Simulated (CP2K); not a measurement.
The system is TiMo.

```
CELL_PARAMETERS angstrom
3.16491 0.00000 0.00000
0.00000 3.16491 0.00000
0.00000 0.00000 3.16491
ATOMIC_POSITIONS crystal
Ti 0.50000 0.50000 0.50000
Mo 0.00000 0.00000 0.00000
```

The cell was built by a generator and needn't be a form met in nature.

Base run:

```yaml
Program: CP2K 2026.2
Functional: HLE16
Potentials_or_basis: POTENTIAL_UZH Ti GTH-PBE-q12, Mo GTH-PBE-q14; TZVP-MOLOPT-PBE-GTH basis
Density_cutoff: 9184 eV
k_mesh: 8 × 8 × 8
Occupations: fermi-dirac, width 0.05 eV
Spin: no spin polarisation
```

Its results: band gap on the k mesh none (metal or under the smearing width); pressure -36.7 GPa.

Problem. After a change of settings the same cell gave: band gap on the k mesh none (metal or under the smearing width); pressure -9.7 GPa. Which change was it?
A. functional from HLE16 to RPBE
B. functional from HLE16 to PBEsol
C. functional from HLE16 to LDA
D. functional from HLE16 to PBE

Solution. C.

Caveats: the potentials were made for another functional, which shifts forces and pressure; the basis of atomic orbitals isn't converged, which shifts pressures, moduli and gaps; the potentials were made for a functional far from this one (some runs); the cell as given lies far from equilibrium (some runs).

Cost: 7 timed runs behind this (inputs of 2 atoms) needed 45 s to 2.1 min of wall time each (median 46 s), on one thread of AMD EPYC 9R45 (Zen 5). Of these: RPBE single point, 45 s; LDA single point, 45 s; PBEsol single point, 45 s; PBE single point, 46 s; HLE16 single point, 47 s. The times give a sense of scale, and aren't a controlled comparison. The hosts were shared with other jobs, which can slow a run.
